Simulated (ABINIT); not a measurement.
# Mo2C in ABINIT: work function with PBE

Aim: the work function of Mo2C with PBE.

All numbers are computed with ABINIT 10.8.3 (patched build); they aren't measurements. Logs are shortened: lines on timing, memory, paths and dates and some standing lists are left out, and cuts for length are marked. The log counts tension as positive stress, the text compression.

## 1. The structure

The cell holds a sheet with vacuum, 3 atoms: a = 2.995 Å, b = 2.995 Å, c = 28.283 Å, α = 90.00°, β = 90.00°, γ = 120.00°.

The cell was built by a generator and needn't be a form met in nature.

## 2. Work function, PBE

File run.abi:

```
# Pseudopotentials
pp_dirpath "./"
pseudos "Mo.GGA_PBE-JTH.xml, C.GGA_PBE-JTH.xml"

# Structure
acell 5.6598809213 5.659872139 53.4472184691
rprim
     1.0000000000     0.0000000000     0.0000000000
    -0.5000007758     0.8660249559     0.0000000000
     0.0000000000     0.0000000000     1.0000000000
ntypat 2
znucl 42 6
natom 3
typat 1 1 2
xred
     0.3333300000     0.6666700000     0.2593700000
     0.6666700000     0.3333300000     0.3417000000
     0.0000000000     0.0000000000     0.3005300000
chkprim 0
chksymtnons 0
tolsym 1.0e-6

# Plane-wave basis
ecut 19.0
pawecutdg 38.0
pawxcdev 0

# k points
kptopt 1
ngkpt 10 10 1
nshiftk 1
shiftk 0.0 0.0 0.0

# Exchange and correlation
ixc 11

# Bands and occupations
nband 20
occopt 3
tsmear 0.05 eV

# SCF cycle
nstep 120
tolvrs 1.0e-9

# Output
iomode 3
prtwf 0
prteig 0
prtebands 0
prtden 1
prtvha 1
prtvclmb 1
prtpot 1
```

Potentials or basis: JTH PAW PBE v2.0.

The run is started by

```console
> mpirun --bind-to none -np 4 abinit run.abi > log 2>&1
```

run.abo:

```text
.Version 10.8.3 of ABINIT
 Symmetries : space group P1 (#  1); Bravais aP (primitive triclinic)
================================================================================
 Values of the parameters that define the memory need of the present run
     intxc =       0    ionmov =       0      iscf =      17    lmnmax =      18
     lnmax =       6     mgfft =     216  mpssoang =       3    mqgrid =   14832
     natom =       3  nloc_mem =       2    nspden =       1   nspinor =       1
    nsppol =       1      nsym =       1    n1xccc =       1    ntypat =       2
    occopt =       3   xclevel =       2
       mpw =        5943          nfft =      124416          nkpt =          52
Pmy_natom=         1
 PAW method is used; the additional fine FFT grid is defined by:
   mgfftf=       300    nfftf =    307200
================================================================================
================================================================================

--------------------------------------------------------------------------------
------------- Echo of variables that govern the present computation ------------
--------------------------------------------------------------------------------
 -outvars: echo values of preprocessed input variables --------
            acell      5.6598809213E+00  5.6598721390E+00  5.3447218469E+01 Bohr
              amu      9.59400000E+01  1.20110000E+01
          chkprim           0
      chksymtnons           0
             ecut      1.90000000E+01 Hartree
                       outvar_i_n : Printing only first  50 k-points.
              ixc          11
                       outvar_i_n : Printing only first  50 k-points.
         kptrlatt       10    0    0      0   10    0      0    0    1
          kptrlen      5.65987214E+01
            natom           3
            nband          20
            ngfft          24      24     216
          ngfftdg          32      32     300
             nkpt          52
            nstep         120
             nsym           1
           ntypat           2
                       prtocc : prtvol=0, do not print more k-points.
           occopt           3
        pawecutdg      3.80000000E+01 Hartree
         pawxcdev           0
        prtebands           0
           prteig           0
           prtpot           1
         prtvclmb           1
           prtvha           1
            prtwf           0
            rprim      1.0000000000E+00  0.0000000000E+00  0.0000000000E+00
                      -5.0000077580E-01  8.6602495590E-01  0.0000000000E+00
                       0.0000000000E+00  0.0000000000E+00  1.0000000000E+00
          spgroup           1
           tolsym      1.00000000E-06
           tolvrs      1.00000000E-09
           tsmear      1.83746611E-03 Hartree
            typat      1  1  2
           useylm           1
                       outvars : Printing only first  50 k-points.
           xangst     -1.4975321955E-05  1.7292153116E+00  7.3357746735E+00
[... 190 lines left out ...]
    3      0.00000004056631    -0.00000001827515    -0.00017716240169
 frms,max,avg= 8.6959771E-04 1.9268832E-03  -4.217E-08  1.891E-08 -1.647E-04 h/b

 cartesian forces (eV/Angstrom) at end:
    1      0.00011490616825    -0.00006597743909    -0.08997425984287
    2     -0.00011699217197     0.00006691718501     0.09908431682280
    3      0.00000208600372    -0.00000093974592    -0.00911005697993
 frms,max,avg= 4.4716512E-02 9.9084317E-02  -2.169E-06  9.722E-07 -8.467E-03 e/A
 length scales=  5.659880921300  5.659872139000 53.447218469100 bohr
              =  2.995079997945  2.995075350552 28.283049980814 angstroms
 Fermi (or HOMO) energy (hartree) =  -0.06319   Average Vxc (hartree)=  -0.11452
 Eigenvalues (hartree) for nkpt=  52  k points:
 kpt#   1, nband= 20, wtk=  0.01000, kpt=  0.0000  0.0000  0.0000 (reduced coord)
  -2.32113   -2.31762   -1.38406   -1.36148   -1.35577   -1.35577   -1.35314   -1.35314
  -0.53328   -0.32796   -0.24687   -0.24687   -0.13739   -0.11454   -0.11454   -0.08930
  -0.08795   -0.05819   -0.05818   -0.01728
      occupation numbers for kpt#   1
   2.00000    2.00000    2.00000    2.00000    2.00000    2.00000    2.00000    2.00000
   2.00000    2.00000    2.00000    2.00000    2.00000    2.00000    2.00000    2.00000
   2.00000    0.12334    0.12315    0.00000
 prteigrs : prtvol=0 or 1, do not print more k-points.

--- !EnergyTerms
iteration_state     : {dtset: 1, }
comment             : Components of total free energy in Hartree
kinetic             :  2.25936314108349E+01
hartree             :  7.67481512643393E+02
xc                  : -9.78735996373312E+00
Ewald energy        :  6.44817834114285E+02
psp_core            :  1.29032338654242E+00
local_psp           : -1.58763122111661E+03
PAW spherical_terms :  1.78902654317311E+01
internal            : -1.43345014093553E+02
'-kT*entropy'       : -1.18884270989036E-03
total_energy        : -1.43346202936263E+02
total_energy_eV     : -3.90064889499343E+03
...

--- !EnergyTermsDC
iteration_state     : {dtset: 1, }
comment             : '"Double-counting" decomposition of free energy'
band_energy         : -2.92704245425581E+01
Ewald energy        :  6.44817834114285E+02
psp_core            :  1.29032338654242E+00
xc_dc               : -7.65085610806676E+02
PAW spherical_terms :  4.90287128894661E+00
internal            : -1.43345006559459E+02
'-kT*entropy'       : -1.18884270989036E-03
total_energy_dc     : -1.43346195402169E+02
total_energy_dc_eV  : -3.90064868998029E+03
...

--- !EnergyTermsWithPAWCore
iteration_state     : {dtset: 1, }
comment             : 'Components of total free energy, including PAW core contributions'
Total energy        : -8.13605314506078E+03
Total energy DC     : -8.13605313752669E+03
Total energy (eV)   : -2.21393284648077E+05
Total energy DC (eV): -2.21393284443064E+05
...

 Cartesian components of stress tensor (hartree/bohr^3)
  sigma(1 1)= -1.80574591E-06  sigma(3 2)= -3.95804218E-09
  sigma(2 2)= -1.80926299E-06  sigma(3 1)=  6.90339521E-09
  sigma(3 3)= -5.92914767E-06  sigma(2 1)=  1.45065653E-10

-Cartesian components of stress tensor (GPa)         [Pressure=  9.3600E-02 GPa]
- sigma(1 1)= -5.31268790E-02  sigma(3 2)= -1.16449621E-04
- sigma(2 2)= -5.32303548E-02  sigma(3 1)=  2.03104899E-04
- sigma(3 3)= -1.74441547E-01  sigma(2 1)=  4.26797885E-06

== END DATASET(S) ==============================================================
================================================================================

 -outvars: echo values of variables after computation  --------
            acell      5.6598809213E+00  5.6598721390E+00  5.3447218469E+01 Bohr
           etotal     -1.4334619540E+02
            fcart      2.2345691998E-06 -1.2830569109E-06 -1.7497207755E-03
                      -2.2751355135E-06  1.3013320593E-06  1.9268831772E-03
                       4.0566313683E-08 -1.8275148477E-08 -1.7716240169E-04
            rprim      1.0000000000E+00  0.0000000000E+00  0.0000000000E+00
                      -5.0000077580E-01  8.6602495590E-01  0.0000000000E+00
                       0.0000000000E+00  0.0000000000E+00  1.0000000000E+00
           strten     -1.8057459145E-06 -1.8092629854E-06 -5.9291476663E-06
                      -3.9580421818E-09  6.9033952078E-09  1.4506565255E-10
           xangst     -1.4975321955E-05  1.7292153116E+00  7.3357746735E+00
                       1.4975549744E+00  8.6459468676E-01  9.6643181784E+00
                       0.0000000000E+00  0.0000000000E+00  8.4999050107E+00
             xred      3.3333000000E-01  6.6667000000E-01  2.5937000000E-01
                       6.6667000000E-01  3.3333000000E-01  3.4170000000E-01
                       0.0000000000E+00  0.0000000000E+00  3.0053000000E-01
 Calculation completed.
```

Wall time 3.5 min (4 MPI ranks of Arm Neoverse V1, shared host); peak memory 0.8 GiB.

What came out:

* Free energy: -3900.6487 eV
* Largest force: 0.099 eV/Å
* Band gap on the k mesh: none (metal or under the smearing width)
* Valence electrons inside the program's atomic spheres: Mo 11.31, 11.30; C 2.52
* Work function: 4.85 eV

Forces on the atoms (eV/Å):
```
Mo   0.000  0.000 -0.090
Mo   0.000  0.000  0.099
C    0.000  0.000 -0.009
```
